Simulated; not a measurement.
KAlGe, a known structure type with other elements, at an estimated volume

```
K Ge Al
1.0
     4.50855    0.00000    0.00000
     0.00000    4.50855    0.00000
     0.00000    0.00000    8.04155
K Ge Al
2 2 2
Direct
  0.25000 0.25000 0.61800
  0.75000 0.75000 0.38200
  0.25000 0.25000 0.21700
  0.75000 0.75000 0.78300
  0.75000 0.25000 0.00000
  0.25000 0.75000 0.00000
```

Single point with r2SCAN, no spin polarisation. Cutoff 500 eV, PAW datasets, 8×8×4 Γ-centred k mesh, fermi-dirac filling (width 0.1 eV).

(1) Where is the largest force?

(2) How is the charge shared?

(3) Is the cell too large or too small?

(4) Metal or insulator?

Origin: a known structure type with other elements, at an estimated volume, so it need not be a known compound. Caveats: atoms or cell far from equilibrium.

## Answers

(1) The largest is on Ge3 (and as large on other atoms): 1.73 eV/Å, components (0.00, 0.00, -1.73). It makes 52° with the line to a nearest neighbour, Al5 at 2.85 Å.

(2) Bader charges in e: K +0.73, Al +0.81, Ge -1.54. In the mean Al gives up most and Ge takes most.

(3) The pressure is -4.5 GPa (compression positive), so with the atoms held at these fractions the cell would first shrink; the forces are large, so a full relaxation may end otherwise.

(4) It is a metal, with about 0.53 states/eV a cell as the mean within 0.25 eV of the Fermi level, mostly Ge p (66 %) and Al s (17 %).

Time and hardware: the run behind this (6 atoms in its input) took 95 s of wall time on one thread (processor not recorded). The program was a development build.
